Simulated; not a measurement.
**ClF, all-electron reference calculation**

System: model ClF in an hcp lattice with alternating layers, strained and with atoms displaced, one atom being moved towards a neighbour.

PBE, full-potential LAPW, scalar-relativistic, point nuclei. 3×3×2 (shift 0.0, 0.0, 0.5 mesh steps) k-points (coarse, not zone-converged), Fermi–Dirac occupations at kT = 0.15 eV. For a metal, stress, forces and moments on so few k-points can be far from the converged ones. No spin polarisation. Labels count atoms in the order given.

```
Cl F
1.0
     2.76739    0.00622    0.02136
    -1.37831    2.40432    0.09179
     0.03488    0.19322    4.59586
Cl F
1 1
Direct
  0.50476 0.70734 0.39860
  0.12222 0.50587 0.68837
```

```csv
atom,Fx (eV/Å),Fy (eV/Å),Fz (eV/Å)
Cl1,0.358,0.348,-3.161
F2,-0.358,-0.348,3.161
```

Stress tensor (GPa, compression positive):
```
32.13 -4.65 -2.51
-4.65 34.82 -1.03
-2.51 -1.03 22.26
```

```
All-electron free energy E − TS (its zero hangs on the relativistic scheme and nucleus) : -15273.199 eV
Pressure                                                                                : 29.74 GPa
Largest force                                                                           : 3.200 eV/Å
```

Q: Switch to r2SCAN by all-electron PAW datasets generated for the cell without frozen cores, scalar-relativistic, point nucleus, all else held.

A: Compared with PBE, the pressure drops by 1.51 GPa to 28.23 GPa, and the forces move by 0.528 eV/Å (r.m.s. over the atoms).

Forces (eV/Å): Cl1 (0.080, 0.201, -2.737); F2 (-0.080, -0.201, 2.737).

Q: What does LDA (PW92) by all-electron full-potential LAPW, scalar-relativistic, point nucleus give for this geometry?

A: Relative to PBE, the pressure decreases by 7.76 GPa to 21.98 GPa, and the forces move by 0.638 eV/Å (r.m.s. over the atoms).

```
atom  Fx (eV/Å)  Fy (eV/Å)  Fz (eV/Å)
 Cl1      0.279      0.274     -2.532
  F2     -0.279     -0.274      2.532
```
